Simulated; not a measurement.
A series in temperature on SiO2

Harmonic vibrational free energy, entropy and heat capacity at constant volume, per atom, from the force constants of a q mesh, imaginary modes left out; plane waves with PAW datasets, Gamma-centred k mesh. The results are calculated, by an electronic-structure code.

Structure of every row (space group P6_3mc, No. 186):
```
SiO2
1.0
      2.6870     0.0000     0.0000
     -1.3435     2.3270     0.0000
      0.0000     0.0000     9.1721
Si O
2 4
Direct
  0.66667 0.33333 0.10425
  0.33333 0.66667 0.60425
  0.33333 0.66667 0.20406
  0.00000 0.00000 0.00449
  0.66667 0.33333 0.70406
  0.00000 0.00000 0.50449
```

Settings of every row: functional PBE; dispersion D3(BJ); spin none; wave cutoff 420 eV; k mesh 12x12x4; occupations fixed; smearing width 0 eV; pressure 0 GPa; phonon method linear response; q mesh 3x3x1.

Limits: coarse q mesh; phonon interpolation lacks quadrupole term; the cell comes from a prototype or a list of computed structures and needn't be the stable phase.

| row | temperature (K) | phonon entropy (kB/atom) | phonon heat capacity (kB/atom) | phonon free energy (meV/atom) |
| --- | --- | --- | --- | --- |
| 1 | 200 | 0.6 | 1.077 | 98.4 |
| 2 | 300 | 1.172 | 1.742 | 90.8 |
| 3 | 400 | 1.735 | 2.159 | 78.2 |
| 4 | 500 | 2.246 | 2.411 | 61 |
| 5 | 600 | ? | ? | ? |
| 6 | 700 | 3.105 | 2.673 | 14.6 |
| 7 | 800 | 3.467 | 2.744 | -13.7 |
| 8 | 900 | 3.793 | 2.795 | -45 |
| 9 | 1000 | 4.09 | 2.832 | -79 |

Question: what phonon entropy and phonon heat capacity should row 5 give?

Worked fit of phonon entropy. Entropy rises as the heat capacity times the change of ln T, so take t = ln(T / 300 K). The shown rows have t = -0.4055, 0, 0.2877, 0.5108, 0.8473, 0.9808, 1.0986, 1.204. Least squares give phonon entropy = 1.1991 + 1.74498 × t + 0.56174 × t² kB/atom; a straight line predicts inner rows, each left out in turn, worse (root mean square 0.13 against 0.023 kB/atom). The rows lie off it by 0.016, -0.027, -0.013, 0.009, 0.024, 0.016, -0.001, -0.024 (root mean square 0.018 kB/atom), a smooth pattern that one more power would take up: the form is only approximate. The slope at t = 0, 1.74 kB/atom, estimates the heat capacity at 300 K. The withheld row has t = 0.6931, so the fit gives 1.1991 + 1.74498 × (0.6931) + 0.56174 × (0.6931)² = 2.678 kB/atom.

The calculation gave 2.701 kB/atom. The fit lies 0.023 kB/atom (0.66 % of the column's range) below it; its largest miss of a shown row is 0.027 kB/atom.

Worked fit of phonon heat capacity. At high temperature a harmonic heat capacity falls short of its limit by a term in 1/T², so take t = (100 K / T)². The shown rows have t = 0.25, 0.11111, 0.0625, 0.04, 0.02041, 0.01562, 0.01235, 0.01. Least squares give phonon heat capacity = 2.9547 − 14.0501 × t + 26.207 × t² kB/atom; a straight line predicts inner rows, each left out in turn, worse (root mean square 0.15 against 0.033 kB/atom). The rows lie off it by -0.003, 0.025, -0.020, -0.024, -0.006, 0.002, 0.010, 0.015 (root mean square 0.016 kB/atom), a smooth pattern that one more power would take up: the form is only approximate. The constant, 2.9547 kB/atom, is to be held against the harmonic limit of 3 k_B an atom. The withheld row has t = 0.02778, so the fit gives 2.9547 − 14.0501 × (0.02778) + 26.207 × (0.02778)² = 2.585 kB/atom.

The calculation gave 2.569 kB/atom. The fit lies 0.016 kB/atom (0.91 % of the column's range) above it; its largest miss of a shown row is 0.025 kB/atom.

The other values of row 5: phonon free energy 39.7 meV/atom.

The PBE+D3(BJ) phonon run behind this took 6.1 min of wall time on one thread of AMD EPYC 9R45 (Zen 5), with a peak memory of 1.2 GiB. The command was `dft run input.yaml --threads 1 --pin off --max-ram 2560MiB --backend cpu --events-out ev --progress --plain --runs-dir out`. The host was shared, so the time is rough. The program was a development build.
